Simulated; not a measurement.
All numbers below come from an electronic-structure code, DFT PBE, scalar-relativistic, plane waves, PAW. All cells share a 420 eV cutoff and Γ-centred k meshes spaced at most about 0.3 Å⁻¹ (about 0.25 or finer for metals, 2π included). Cells run with spin keep no moment; the others have no spin polarisation.

All energies are static (0 K, no zero-point motion).

Two forms of MgSi4N were relaxed alike.

A.

```
Mg Si N
1.0
     0.00000    3.52343    3.52343
     3.52343    0.00000    3.52343
     3.52343    3.52343    0.00000
Mg Si N
1 4 1
Direct
  0.00000 0.00000 0.00000
  0.37551 0.37551 0.87348
  0.37551 0.87348 0.37551
  0.37551 0.37551 0.37551
  0.87348 0.37551 0.37551
  0.75000 0.75000 0.75000
```

B.

```
Mg Si N
1.0
     4.63941    0.00000    0.00000
    -2.31970    4.01784    0.00000
     0.00000    0.00000    8.47363
Mg Si N
1 4 1
Direct
  0.00000 0.00000 0.00000
  0.00000 0.00000 0.69315
  0.00000 0.00000 0.30685
  0.33333 0.66667 0.00000
  0.66667 0.33333 0.00000
  0.00000 0.00000 0.50000
```

Question: Which would you expect to be lower, and how large is the difference?

Answer: B is lower, by 164 meV/atom. A has space group F-43m (No. 216), 14.6 Å³/atom and no gap on its mesh; B has space group P6/mmm (No. 191), 26.3 Å³/atom and no gap. The shortest distance is 2.48 Å (Si–Si) in A and 1.64 Å (Si–N) in B. A holds Si–Si bonds in all directions (shortest 2.48 Å); in B the shortest Si–Si distance is 2.68 Å, near bonding range too. The lower one is the more open, so pressure narrows the difference. Even the lower one lies +0.75 eV/atom against the reference forms of the elements (uncorrected), so neither is stable at this level. In A, Mg has 12 Si at 2.92 Å and 4 N at 3.05 Å; Si has 6 Si at 2.48–2.50 Å, 3 N at 2.92 Å and 3 Mg at 2.92 Å; N has 12 Si at 2.92 Å and 4 Mg at 3.05 Å (long contacts). In B, Mg has 8 Si at 2.60–2.68 Å; Si on a site of symmetry 6mm is surrounded by 1 N at 1.64 Å and 1 Mg at 2.60 Å; around N lie 2 Si at 1.64 Å; 1 more site not described. Both come from invented guesses. The lowest form computed isn't among them: it has space group P6/mmm (No. 191), 14.5 Å³/atom and lies 24 meV/atom below the best shown.

Cells relaxed within their symmetry can be saddle points. Some structure types and database cells were kept out of the candidates from the start, so a known form may be missing.
